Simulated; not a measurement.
Theory: DFT PBE, scalar-relativistic, plane waves, PAW. All cells share a 420 eV cutoff and Γ-centred k meshes spaced at most about 0.3 Å⁻¹ (about 0.25 or finer for metals, 2π included). No spin polarisation.

Each guess is relaxed in cell and atoms at zero pressure, on a coarse mesh first where it starts far from rest and then on a converged one. The steps can't lower the symmetry of the start, but it can rise. Energies are static (0 K, no zero-point motion).

Two unrelaxed guesses for Al3SiNi:

A. (collinear spin from parallel moments)

```xyz
5
Lattice="4.0141 0.0000 0.0000 0.0000 4.0141 0.0000 0.0000 0.0000 4.0141" Properties=species:S:1:pos:R:3 pbc="T T T"
Al    0.0000    2.0071    2.0071
Al    2.0071    2.0071    0.0000
Al    2.0071    0.0000    2.0071
Si    2.0071    2.0071    2.0071
Ni    0.0000    0.0000    0.0000
```

B. (collinear spin from parallel moments)

```xyz
5
Lattice="4.1090 0.0000 0.0000 0.0000 4.1090 0.0000 0.0000 0.0000 4.1090" Properties=species:S:1:pos:R:3 pbc="T T T"
Al    0.0000    2.0545    2.0545
Al    2.0545    0.0000    2.0545
Al    2.0545    2.0545    0.0000
Si    0.0000    0.0000    0.0000
Ni    2.0545    2.0545    2.0545
```

Question: Which guess leads to the lower structure, and by how much?

Answer: B ends lower, by 0.70 eV/atom. A: Pm-3m at 12.9 Å³/atom → Pm-3m (antiperovskite type) at 20.7 Å³/atom; B: Pm-3m at 13.9 Å³/atom → Pm-3m (antiperovskite type) at 17.9 Å³/atom. Counting Al or Ni atoms around Si (for each partner element, those within 1.25 times its shortest distance or 1.15 times the sum of covalent radii, where it is the nearest in units of that sum or under 1.3; the shortest distance is added where it is long for a bond), the end of A has Si 6 and the end of B has Si 12 from 3.2 Å. End of A. Conventional cell: a = 4.694 Å. Around Al lie 2 Si at 2.35 Å, 4 Ni at 3.32 Å and 8 Al at 3.32 Å; around Si lie 6 Al at 2.35 Å; Ni has 12 Al at 3.32 Å. End of B. Conventional cell: a = 4.470 Å. Around Al lie 2 Ni at 2.23 Å, 4 Si at 3.16 Å and 8 Al at 3.16 Å; Si has 12 Al at 3.16 Å; around Ni lie 6 Al at 2.23 Å.

Ends held by symmetry can be saddle points. Neither end is the lowest form computed: that has space group P4mm (No. 99) and lies 69 meV/atom below the better end. Even the lowest of the cells shown lies +0.18 eV/atom against the elements. Some structure types and database cells were kept out of the candidates from the start, so a known form may be missing.
